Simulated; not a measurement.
Computed with DFT PBE, scalar-relativistic, plane waves, PAW. Settings: cutoff 420 eV, Γ-centred meshes spaced at most about 0.3 Å⁻¹, and about 0.25 Å⁻¹ or finer for metals (2π included), Gaussian smearing. No spin polarisation.

The zero of energy is the elements' standard structures at the same level (N₂ as a molecule); no fitted shifts are applied.

Temperature and zero-point effects are left out. The comparison covers the computed candidates alone. These runs have no spin–orbit coupling, which can matter for Ta.

A search for TaAl₅N₆ gave 4 distinct relaxed structures. Coordination counts N atoms around Al and Ta (those within 1.25 times the shortest such distance or 1.15 times the sum of covalent radii, 1.27 where that leaves under three; the shortest distance is added where it exceeds 1.18 times the sum of covalent radii; a slash parts the counts of unlike sites). Cells relaxed within their symmetry can be saddle points.

Question: What is the best candidate for TaAl₅N₆?

Answer: The one with Ta and Al ordered on rock salt sites, space group P4/mmm (No. 123), reached from: Ta and Al ordered on rock salt sites. It has a = 2.940 Å, c = 12.531 Å, 9.0 Å³/atom, no gap on the mesh. Ta has 4 N at 2.08 Å, 2 N at 2.26 Å, 4 Ta at 2.94 Å and 8 Al at 3.06 Å; around Al on a site of symmetry 4mm lie 5 N at 2.02–2.08 Å, 1 N at 2.24 Å, 8 Al at 2.90–2.94 Å and 4 Ta at 3.06 Å; Al on a second site of symmetry 4mm has 6 N at 2.00–2.08 Å; N on a site of symmetry 4/mmm is surrounded by 4 Ta at 2.08 Å and 2 Al at 2.24 Å; 4 more sites not described. Its energy over the elements is −1.02 eV/atom. Whether it is stable depends on the other phases of the system, which aren't compared here. An observed structure of this formula, if there is one, may be missing.

```cif
data_structure
_symmetry_space_group_name_H-M 'P4/mmm'
_symmetry_Int_Tables_number 123
_cell_length_a 2.9404
_cell_length_b 2.9404
_cell_length_c 12.5310
_cell_angle_alpha 90.000
_cell_angle_beta 90.000
_cell_angle_gamma 90.000
_cell_volume 108.34
loop_
_atom_site_label
_atom_site_type_symbol
_atom_site_symmetry_multiplicity
_atom_site_Wyckoff_symbol
_atom_site_fract_x
_atom_site_fract_y
_atom_site_fract_z
_atom_site_occupancy
Ta1 Ta 1 c 0.50000 0.50000 0.00000 1
Al1 Al 2 g 0.00000 0.00000 0.82116 1
Al2 Al 2 h 0.50000 0.50000 0.34030 1
Al3 Al 1 b 0.00000 0.00000 0.50000 1
N1 N 1 a 0.00000 0.00000 0.00000 1
N2 N 2 h 0.50000 0.50000 0.18069 1
N3 N 2 g 0.00000 0.00000 0.33994 1
N4 N 1 d 0.50000 0.50000 0.50000 1
```

Question: How much higher is the P-3m1 structure with 9.0 Å³/atom and coordination Ta 6, Al 6 (reached from: Ta and Al ordered on nickel arsenide sites)?

Answer: 26 meV/atom. It has no gap on its mesh.

Question: How much higher is the P-6m2 structure with 10.8 Å³/atom and coordination Ta 6, Al 6/6 from 2.6 Å (reached from: Ta/Al ordered on a cell of TaN)?

Answer: 0.70 eV/atom. It has no gap on its mesh.
